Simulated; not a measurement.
## Structures of Hf3B: which is lowest?

Plane-wave DFT with scalar-relativistic PAW potentials, cutoff 420 eV, Γ-centred meshes chosen by cell and gap, Gaussian smearing with energies taken to zero width. Every cell was relaxed (cell and atoms) in a run of its own, within the symmetry of its start. Functional: PBE.

Relaxed structures (starts from databases or built by putting these elements on another compound's sites):
A. Fm-3m, 4 atoms in the computed cell, a = 6.560 Å; sites (symmetry × multiplicity) Hf -43m × 8 + m-3m × 4, B m-3m × 4; start: built
B. Pm-3m, 4 atoms in the computed cell, a = 4.127 Å; sites (symmetry × multiplicity) Hf 4/mm.m × 3, B m-3m × 1; start: built
C. P6_3/mmc, 8 atoms in the computed cell, a = 4.507 Å, c = 8.023 Å; sites (symmetry × multiplicity) Hf -6m2 × 2 + 3m. × 4, B -6m2 × 2; start: built

**Question.** Rank them by energy. Could pressure change the order?

**Answer.**
```csv
structure,group,E − E(lowest) (meV/atom),V (Å³/atom),gap on mesh (eV)
C,P6_3/mmc,0.0,17.64,0.00
B,Pm-3m,60,17.57,0.00
A,Fm-3m,351,17.64,0.00
```

C is lowest, 60 meV/atom under B. The two lowest differ in volume by under 3 %, too little for a first-order estimate of what pressure does to that pair (other pairs aren't weighed here); with rigid cells even 3 % in favour of the higher one would need about 18 GPa. Other structures may lie lower than all of these, and vibrations aren't counted.

Spin-orbit coupling is left out, which matters for the bands of heavy elements.

Time and hardware: 3 timed runs behind this (PBE cell relaxation; inputs of 4 to 8 atoms) took 77 s to 6.3 min of wall time each, on one thread of Arm Neoverse V1 (where recorded). Launch command: `dft run input.yaml --threads 1 --pin off --max-ram 2560MiB --backend cpu --events-out ev --progress --plain --runs-dir out`. Some hosts were shared with other jobs. The program was a development build.
